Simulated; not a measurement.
All numbers below come from DFT PBE, scalar-relativistic, plane waves, PAW. Settings of the last relaxation (8-atom cell): 420 eV, 6×6×6 k points, Gaussian smearing of 0.02 eV, no spin polarisation.

Energies over the elements count from the elements' standard structures at the same level, with no fitted energy shifts.

Problem. Find a candidate cubic semiconductor with formula MgZn3Te4, with a gap near 1.2 eV, a formation energy near −0.56 eV/atom and a density near 4.94 g/cm³, in a cell of 8 atoms.

Solution. MgZn3Te4, space group P-43m (No. 215). Mg is surrounded by 4 Te at 2.79 Å; Zn is surrounded by 4 Te at 2.69 Å; around Te lie 3 Zn at 2.69 Å and 1 Mg at 2.79 Å.

```
CELL_PARAMETERS angstrom
6.26457 0.00000 0.00000
0.00000 6.26457 0.00000
0.00000 0.00000 6.26457
ATOMIC_POSITIONS crystal
Mg 0.00000 0.00000 0.00000
Zn 0.00000 0.50000 0.50000
Zn 0.50000 0.00000 0.50000
Zn 0.50000 0.50000 0.00000
Te 0.25674 0.25674 0.74326
Te 0.25674 0.74326 0.25674
Te 0.74326 0.25674 0.25674
Te 0.74326 0.74326 0.74326
```

* Volume per atom: 30.73 Å³
* Density: 4.94 g/cm³
* Energy over the elements: −0.559 eV/atom
* Gap on the 6×6×6 mesh of the 8-atom cell: 1.24 eV

It was reached by relaxing an invented guess, and it needn't be the stable form of this composition. The answer needn't be unique; the calculation gave this one.

These runs have no spin–orbit coupling, which can matter for Te. Kohn–Sham gaps at this level usually fall short of measured ones. The missing spin–orbit coupling can work the other way here. The reference form of Te is held partly by dispersion forces, which this level lacks. A structure relaxed within its symmetry needn't be a true minimum.

Wall-clock times with 8 atoms in the input, where recorded: PBE single point, 3.2 s; PBE cell relaxation, 17 s. They ran on 4 threads of Arm Neoverse V2. Launch command: `dft run input.yaml --threads 4 --pin off --max-ram 8192MiB --backend cpu --events-out ev --progress --plain --runs-dir out`. This isn't a like-for-like benchmark. The hosts were shared with other jobs. The program was a development build.
